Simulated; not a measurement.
**Calculated Ga-69 NMR of the central transition for Ga2Se3**

Cell: an entry of the Crystallography Open Database (COD), its atoms then relaxed with PBE in this cell.

Space group Cc (No. 9); a = 6.6600, b = 11.6500, c = 6.6600 Å, β = 108.12°.

```
site  Wyckoff  site symmetry       x       y       z
 Ga1       4a              1  0.5298  0.2524  0.0048
 Ga3       4a              1  0.4996  0.9144  0.0017
 Se5       4a              1  0.6396  0.7362  0.8940
 Se7       4a              1  0.6722  0.0783  0.8880
 Se9       4a              1  0.1290  0.9199  0.8591
```

One atom of each set is listed; the run and its k-mesh use a cell of 10 atoms with edges of 6.71, 6.71, 6.66 Å.

Level of theory: DFT, PBE, plane waves and PAW, with spin–orbit coupling, 420 eV cutoff, Γ-centred 8×8×7 k-points, Fermi–Dirac smearing 0.02 eV.

Ga-69 has I = 3/2 and Q = 171.0 mb (Pyykkö 2018); at 35.2 T its Larmor frequency is ν₀ = 360.7 MHz. Only the quadrupole interaction is simulated: positions count from each site's isotropic chemical shift, and shift anisotropy, dipolar and J coupling are left out.

Simulated pattern of one Ga site (static powder, Gaussian broadening 7 kHz):

```csv
offset (kHz),height
-131.2,0
-122.2,20
-113.3,56
-104.3,64
-95.3,75
-86.3,100
-77.4,87
-68.4,68
-59.4,60
-50.5,55
-41.5,52
-32.5,51
-23.6,50
-14.6,49
-5.6,49
3.3,41
12.3,40
21.3,44
30.2,50
39.2,62
48.2,94
57.1,74
66.1,21
75.1,0
```

(1) Which |C_Q| and η does the pattern imply?

Results:

(1) The pattern spans 186 kHz before broadening and its centre of gravity is at -31.0 kHz, which fixes P_Q; the places of the horns and steps fix η. That gives P_Q = 21.2 MHz, |C_Q| = 21.0 MHz and η = 0.18, the values that the calculation gives site Ga3 (4 Se at 2.35–2.47 Å). The other sites have |C_Q| = 18.4 MHz. The sign of C_Q can't be read from the pattern.

At Ga3 V_zz points along its shortest bond, to Se (within 4°).

The run behind this (10 atoms in its input) took 7.8 min of wall time on 4 threads of AMD EPYC 9R14 (Zen 4), with a peak memory of 8 GiB. Command: `dft run input.yaml --threads 4 --pin off --max-ram 8192MiB --backend cpu --events-out ev --progress --plain --runs-dir out`. The host was shared, and the program was a development build.
